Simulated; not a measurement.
Theory: DFT PBE+D3(BJ), scalar-relativistic, plane waves, PAW. Several structures of PF2 were relaxed, and the powder pattern of one of them was computed from 10° to 70° in 2θ (λ = 1.5406 Å; lines under 1 % are left out).

Cu Kα1 powder pattern (kinematic, no thermal factors).
2θ (°) (relative intensity): 16.12 (100), 21.14 (9), 22.87 (21), 32.57 (5), 35.44 (12), 35.96 (4), 36.54 (2), 39.15 (6), 43.05 (4), 46.25 (14), 49.75 (2), 51.81 (2), 52.64 (1), 53.78 (3), 55.00 (8), 56.48 (2), 56.52 (1), 59.14 (4), 60.33 (4), 61.73 (2), 66.73 (1), 67.85 (6), 68.22 (2)

Problem. Which structure gives it?
1.

```
P F
1.0
     2.75305    0.00000    0.00000
    -1.37652    2.38421    0.00000
     0.00000    0.00000    5.89152
P F
1 2
Direct
  0.00000 0.00000 0.00000
  0.33333 0.66667 0.25387
  0.33333 0.66667 0.74613
```

2.

```
P F
1.0
     3.87836    0.00000    0.00000
    -1.93918    3.35876    0.00000
     0.00000    0.00000    2.41258
P F
1 2
Direct
  0.00000 0.00000 0.00000
  0.33333 0.66667 0.50000
  0.66667 0.33333 0.50000
```

3.

```
P F
1.0
     0.00000    2.67582    2.67582
     2.67582    0.00000    2.67582
     2.67582    2.67582    0.00000
P F
1 2
Direct
  0.00000 0.00000 0.00000
  0.25000 0.25000 0.25000
  0.75000 0.75000 0.75000
```

4.

```
P F
1.0
     5.49420    0.00000    0.00000
     0.00000    5.49420    0.00000
     0.00000    0.00000    6.51228
P F
2 4
Direct
  0.00000 0.00000 0.25000
  0.00000 0.00000 0.75000
  0.21976 0.00000 0.00000
  0.78024 0.00000 0.00000
  0.00000 0.21976 0.50000
  0.00000 0.78024 0.50000
```

Solution. 4. Its strongest line, at 2θ = 16.12°, has d = λ/(2 sin θ) = 5.494 Å and is the (1 0 0) reflection of the conventional P4_2/mmc cell with a = 5.494 Å, c = 6.512 Å. The others have their strongest lines at 15.0° (1); 46.3° (2); 48.0° (3).

The cells needn't be stable.
